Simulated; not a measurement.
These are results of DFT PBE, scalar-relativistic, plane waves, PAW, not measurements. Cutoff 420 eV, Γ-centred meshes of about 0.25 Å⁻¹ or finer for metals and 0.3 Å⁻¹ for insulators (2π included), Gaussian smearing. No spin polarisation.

A search over trial structures of Hf2Zr5B gave this relaxed cell.

```yaml
crystal:
  lattice:
    - [3.20268, 0.00000, 0.00000]
    - [-1.60134, 2.77360, 0.00000]
    - [0.00000, 0.00000, 37.28288]
  atoms:
    - { symbol: Zr, position: [0.00000, 0.00000, 0.81530] }
    - { symbol: Zr, position: [0.33333, 0.66667, 0.74518] }
    - { symbol: Zr, position: [0.33333, 0.66667, 0.60513] }
    - { symbol: Zr, position: [0.66667, 0.33333, 0.53540] }
    - { symbol: Zr, position: [0.00000, 0.00000, 0.67479] }
    - { symbol: Zr, position: [0.66667, 0.33333, 0.39487] }
    - { symbol: Zr, position: [0.33333, 0.66667, 0.46460] }
    - { symbol: Zr, position: [0.00000, 0.00000, 0.32521] }
    - { symbol: Zr, position: [0.00000, 0.00000, 0.18470] }
    - { symbol: Zr, position: [0.66667, 0.33333, 0.25482] }
    - { symbol: Hf, position: [0.00000, 0.00000, 0.95430] }
    - { symbol: Hf, position: [0.00000, 0.00000, 0.04571] }
    - { symbol: Hf, position: [0.66667, 0.33333, 0.11662] }
    - { symbol: Hf, position: [0.33333, 0.66667, 0.88338] }
    - { symbol: B, position: [0.33333, 0.66667, 0.00020] }
    - { symbol: B, position: [0.66667, 0.33333, 0.99980] }
```

Question: Is this structure dynamically stable?

Answer: As far as tested, yes. The phonons at Γ show no imaginary mode. (Phonon run: 12×12×1 k mesh, Gaussian smearing of 0.10 eV.) After random moves of the atoms it relaxes back. Other q points weren't tested. The optical modes at Γ run from 16 to 731 cm⁻¹. Zr on its first site has 3 Hf at 3.14 Å and 9 Zr at 3.20 Å; Zr on its second site is surrounded by 12 Zr at 3.20–3.21 Å; Hf on its first site is surrounded by 6 B at 2.51–2.52 Å and 10 Hf at 3.20–3.41 Å; around B lie 3 B at 1.85 Å and 6 Hf at 2.51–2.52 Å; 4 more sites not described.

Spin–orbit coupling, which can matter for Hf, is left out. Phonons of metals hang on the k mesh and the smearing.

Wall time of the runs, where recorded: PBE cell relaxation (16 atoms), 2.2 min on one thread; PBE phonon run, 27 min on 3 threads. They ran on Intel Xeon 6975P-C (Granite Rapids). Launch command of the longer: `dft run input.yaml --threads 3 --pin off --max-ram 7680MiB --backend cpu --events-out ev --progress --plain --runs-dir out`. This isn't a like-for-like benchmark. The hosts were shared, so the times are rough. The program was a development build.
